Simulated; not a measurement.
Input

```yaml
crystal:
  lattice:
    - [4.9114294118, 0.0, 0.0]
    - [0.0, 4.9114294118, 0.0]
    - [0.0, 0.0, 4.9114294118]
  atoms:
    - { symbol: Os, position: [1.0, 1.0, 0.0] }
    - { symbol: Os, position: [0.5, 0.5, 0.5] }
    - { symbol: Os, position: [0.25, 1.0, 0.5] }
    - { symbol: Os, position: [0.75, 0.0, 0.5] }
    - { symbol: Os, position: [0.5, 0.25, 0.0] }
    - { symbol: Os, position: [0.5, 0.75, 0.0] }
    - { symbol: Os, position: [0.0, 0.5, 0.25] }
    - { symbol: Os, position: [0.0, 0.5, 0.75] }
hamiltonian:
  xc: pbe
  pseudopotentials:
    kind: paw
    paw:
      Os: "pseudopotentials/Os.paw"
basis:
  ecutwfc: 420
  fft_grid_basis: typed
kpoints:
  mp_grid: { grid: [7, 7, 7], shift: [0, 0, 0] }
magnetization:
  spin_polarized: false
scf:
  occupations: { method: fermi_dirac, width: 0.1 }
```

and its output:

```
Engine: dft, x86_64-unknown-linux-gnu
Pseudopotentials: kind: paw
Pseudopotential: Os, paw, valence charge 16, recommended cutoff 420 eV (normal) 
Functional definition: PBE
  parameter kappa = 0.804
  parameter beta = 0.06672455060314922
  exchange = pbe_x(kappa = kappa, mu = beta*pi^2/3)
  correlation = pbe_c(beta = beta)
Crystal: 8 atoms, lattice volume = 118.474 Å³
Basis set: ecut = 420 eV, 2325 PW (Γ)
Bands: 77, of which v1, the nominal top of the filled ones, is band 64 counted from 1 (63 counted from 0)
Symmetry: 48 space group operations
Space group: Pm-3n (ITA 223), of the structure as read, at distance tolerance 4.9e-5 Å
k-points: 20 of 343
Non-local potential: Os, projectors of the file, l = 0: 3, l = 1: 2, l = 2: 2, l = 3: 1
PAW form: soft (Blöchl's): semilocal exchange-correlation on the pseudo side does not see the compensation charge
PAW one-centre angular grid: Os, 590 points (default); XC on 64 Gauss nodes
Initial density: superposition of atomic densities (neutral atoms: chi_scale 0, normalization atom), corrected by the library's trained network
Initial wavefunctions: pseudopotential atomic-orbital guess
Functional: x = pbe(κ = 0.804, μ = 0.2195149727645171), c = pbe(β = 0.06672455060314922)
SCF iter   1: F=—  HF=-91071.581464 eV  |F-HF|=—  |Δ(HF+E_count)|=         —  Δρ=9.48e-3  dr2=1.24e-1  ethr=1.77e-3  ⟨swp⟩=5.0  Hψ=4697  notcnv=0
SCF iter   2: F=—  HF=-91071.577939 eV  |F-HF|=—  |Δ(HF+E_count)|=   3.52e-3  Δρ=4.88e-3  dr2=3.61e-2  ethr=9.70e-5  ⟨swp⟩=1.0  Hψ=1780  notcnv=0
SCF iter   3: F=—  HF=-91071.576231 eV  |F-HF|=—  |Δ(HF+E_count)|=   1.71e-3  Δρ=5.80e-4  dr2=4.44e-4  ethr=2.82e-5  ⟨swp⟩=1.2  Hψ=1570  notcnv=0
SCF iter   4: F=—  HF=-91071.576168 eV  |F-HF|=—  |Δ(HF+E_count)|=   6.32e-5  Δρ=1.20e-4  dr2=1.09e-5  ethr=3.47e-7  ⟨swp⟩=2.0  Hψ=2162  notcnv=0
SCF iter   5: F=—  HF=-91071.576189 eV  |F-HF|=—  |Δ(HF+E_count)|=   2.13e-5  Δρ=2.90e-5  dr2=6.21e-7  ethr=8.50e-9  ⟨swp⟩=2.5  Hψ=2559  notcnv=0
SCF iter   6: F=-91071.576189 eV  HF=-91071.576189 eV  |F-HF|=1.11e-9  |Δ(HF+E_count)|=   4.77e-8  Δρ=3.70e-6  dr2=9.80e-9  ethr=7.81e-11  ⟨swp⟩=3.0  Hψ=3121  notcnv=0
SCF 1 converged in 6 iterations: F = -91071.576189 eV  dr2 = 9.80e-9
SCF converged after 6 iterations
Free energy (F): -91071.576189 eV
Harris-Foulkes:  -91071.576189 eV  (|F-HF|=1.11e-9)
Internal energy: -91071.269015 eV  (E = F + TS)
E sigma→0 (E₀):  -91071.422602 eV
Entropy (-TS):   -0.307174 eV (-38.397 meV/atom)
Fermi energy:    24.550632 eV
--- Per-component energies (eV) ---
  E_band       = -704.301521
  E_kinetic    = 4497.629548
  E_local      = -6807.568021  (includes V_loc(G=0)·N_el)
  E_nonlocal   = -15.719455
  E_hartree    = 2783.140837
  E_xc         = -2130.799947
  E_vxc        = -2268.442699  (∫ρ·V_xc dr)
  E_paw        = -72094.746585  (= ΣΔE_a)
  E_vpaw       = -1676.481026  (= ΣTr[D̂ρ^β])
  E_aug_tail   = -0.000714  (compensation charges beyond the density's cutoff)
  E_ewald      = -17303.204678
  E_smearing   = -0.307174  (= −TS)
  E_closure    = -0.000000  (closes the sum)
  Σ components = -91071.576189   (vs F -91071.576189, Δ=0.00e0)
```

The run behind this (8 atoms in its input) needed 5.3 s of wall time on 2 threads (processor not recorded). The program was a development build.
